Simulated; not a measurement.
Computed with an electronic-structure code, DFT PBE, scalar-relativistic, plane waves, PAW. The screen uses 420 eV, coarse Γ-centred meshes (up to 0.6 Å⁻¹ on the start cell), Gaussian smearing of 0.2 eV, tolerances of 0.08 eV/Å and 0.8 GPa and 16 steps at most, with the symmetry of each start kept. No spin polarisation. Energies are free energies per atom, good to about 0.1 eV/atom between metallic cells, end volumes are rough, and groups of ends are read at 0.1 Å.

Two unrelaxed guesses for BaHfRe₃B:

Cell 1.

```xyz
6
Lattice="5.4671 0.0000 0.0000 0.0000 4.4267 0.0000 -2.6551 0.0000 4.8822" Properties=species:S:1:pos:R:3 pbc="T T T"
Ba    1.4060    0.0000    2.4411
Hf    0.0000    2.2134    0.0000
Re   -1.3063    0.0000    4.0878
Re    4.1182    0.0000    0.7944
Re    2.7335    2.2134    0.0000
B    -1.3276    2.2134    2.4411
```

Cell 2.

```xyz
6
Lattice="2.6967 -4.7659 0.0000 2.6967 4.7659 0.0000 -0.8267 0.0000 5.1669" Properties=species:S:1:pos:R:3 pbc="T T T"
Ba    2.6967    0.0000    0.0000
Hf    0.0000    0.0000    0.0000
Re    2.2834   -2.8011    2.5834
Re    2.2834    2.8011    2.5834
Re   -0.4133    0.0000    2.5834
B     2.2834    0.0000    2.5834
```

Question: Which is lower as given, and which after relaxing?

Answer: As given, cell 1 is lower by 1.92 eV/atom. Relaxed, cell 1 is lower by 0.76 eV/atom, so the order holds. Cell 1 goes from P2/m at 19.7 Å³/atom to P2/m at 19.2 Å³/atom and gains 0.34 eV/atom. Cell 2 goes from C2/m at 22.1 Å³/atom to C2/m at 19.8 Å³/atom and gains 1.50 eV/atom. The closest pair in cell 1 goes from Hf–Re at 2.71 Å to Re–B at 2.31 Å. The closest pair in cell 2 goes from Re–Re at 1.96 Å to Re–B at 2.00 Å. At the end: counting Ba, Hf or Re atoms around B (for each partner element, those within 1.25 times its shortest distance or 1.15 times the sum of covalent radii, where it is the nearest in units of that sum or under 1.3; a plus sign parts groups by distance over the sum of covalent radii), cell 1 has B 4+8 and cell 2 has B 2+6.

Spin–orbit coupling, which can matter for Hf and Re, is left out.

Cost: of two of the runs behind this (PBE cell relaxation; inputs of 6 atoms), the shorter took 46 s of wall time and the longer 51 s, on one thread of Intel Xeon 6975P-C (Granite Rapids). Launch command: `dft run input.yaml --threads 1 --pin off --max-ram 2560MiB --backend cpu --events-out ev --progress --plain --runs-dir out`. The hosts were shared with other jobs. The program was a development build.
